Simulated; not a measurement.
Two free-standing sheets computed with a plane-wave code: RuF2 (1T monolayer, relaxed with r2SCAN, a = 3.227 Å); TiGe2N4 (MoSi2N4-type monolayer, relaxed with r2SCAN, a = 3.047 Å). Levels count from the vacuum; they are Kohn-Sham or hybrid levels of free sheets, without interface dipoles, strain from stacking or quasiparticle shifts. All cells are spin-unpolarised, without nuclear motion, and some may be hypothetical.

| level | RuF2 valence top (eV) | RuF2 conduction bottom (eV) | TiGe2N4 valence top (eV) | TiGe2N4 conduction bottom (eV) |
| --- | --- | --- | --- | --- |
| PBE | -5.02 | -4.15 | -6.05 | -5.24 |
| r2SCAN | -5.41 | -3.89 | -6.37 | -5.26 |
| HSE06 | -6.44 | -3.12 | -6.88 | -5.03 |
| PBE0 | -6.86 | -2.73 | -7.25 | -4.69 |

(1) Work out the band offsets of the pair with HSE06.

(2) Which type of alignment is that, and where do carriers collect?

(3) What is the lattice mismatch?

(4) Do the edges of TiGe2N4 straddle the water redox levels at pH 0, −4.44 and −5.67 eV?

Answers

(1) Valence offset: -6.44 − (-6.88) = 0.44 eV, with RuF2 on top. Conduction offset: |-3.12 − (-5.03)| = 1.91 eV, with TiGe2N4 lower.

(2) Type II: holes collect in RuF2 and electrons in TiGe2N4, across an interlayer gap of -5.03 − (-6.44) = 1.41 eV. The levels disagree: PBE type III, r2SCAN type II, HSE06 type II, PBE0 type II.

(3) (3.047 − 3.227)/3.227 = -5.6 %, so a stack forms a moiré pattern or strains both layers.

(4) The conduction bottom, -5.03 eV, lies 0.59 eV below H⁺/H₂, and the valence top, -6.88 eV, 1.21 eV below O₂/H₂O: no.

The runs are scalar-relativistic, without spin-orbit coupling.

Where an edge lies off the special points, it is a point of the mesh or the k point where a search put PBE's edge or least direct gap, reused for the other functionals, whose own edges may lie a little apart; PBE's own value is read along its path and can be a few hundredths of an eV high.

The meshes of the hybrids are coarse, so their gaps aren't converged to the digits shown.

Time and hardware: 12 timed runs behind this (inputs of 3 to 7 atoms) took 3.2 s to 1.7 min of wall time each (median 33 s), on 2 to 4 threads of AMD EPYC 7R13 (Zen 3) or Arm Neoverse V2, plus one NVIDIA H100 GPU for 4 of the runs. For example: PBE band structure (2 runs), 3.2 to 5.7 s each on 2 to 4 threads; PBE0 single point (2 runs), 45 s to 1.7 min each on 2 to 4 threads, plus one NVIDIA H100 GPU for one of the runs. The times give a sense of scale, and aren't a controlled comparison. The hosts were shared with other jobs. The program was a development build.
